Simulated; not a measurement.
Computed with DFT PBE, scalar-relativistic, plane waves, PAW. Settings: cutoff 420 eV, Γ-centred meshes spaced at most about 0.3 Å⁻¹, and about 0.25 Å⁻¹ or finer for metals (2π included), Gaussian smearing. No spin polarisation.

These are static total energies at zero pressure.

Question: Order these relaxed structures of Sc2AlP3 by energy, lowest first, with the energy over the lowest of them.
A.

```
CELL_PARAMETERS angstrom
2.61721 -6.04537 0.00000
2.61721 6.04537 0.00000
0.00000 0.00000 3.84430
ATOMIC_POSITIONS crystal
Sc 0.64706 0.35294 0.50000
Sc 0.35294 0.64706 0.50000
Al 0.00000 0.00000 0.00000
P 0.13931 0.86069 0.50000
P 0.86069 0.13931 0.50000
P 0.50000 0.50000 0.00000
```

B.

```
CELL_PARAMETERS angstrom
4.09871 0.00000 0.00000
-2.04935 3.54958 0.00000
0.00000 0.00000 7.17638
ATOMIC_POSITIONS crystal
Sc 0.66667 0.33333 0.27964
Sc 0.66667 0.33333 0.72036
Al 0.00000 0.00000 0.00000
P 0.00000 0.00000 0.50000
P 0.33333 0.66667 0.00000
P 0.33333 0.66667 0.50000
```

Answer: A (0 meV/atom), B (337 meV/atom). Forms: A Cmmm; B P-6m2. Counting P atoms around Al and Sc (those within 1.25 times the shortest such distance or 1.15 times the sum of covalent radii; a plus sign parts nearer from farther groups): A has Sc 5, Al 6; B has Sc 6+3, Al 3. B holds P–P nets (shortest 2.37 Å); in A the shortest P–P distance is 3.37 Å. Both come from invented guesses.

Cells relaxed within their symmetry can be saddle points. Some structure types and database cells were kept out of the candidates from the start, so a known form may be missing.
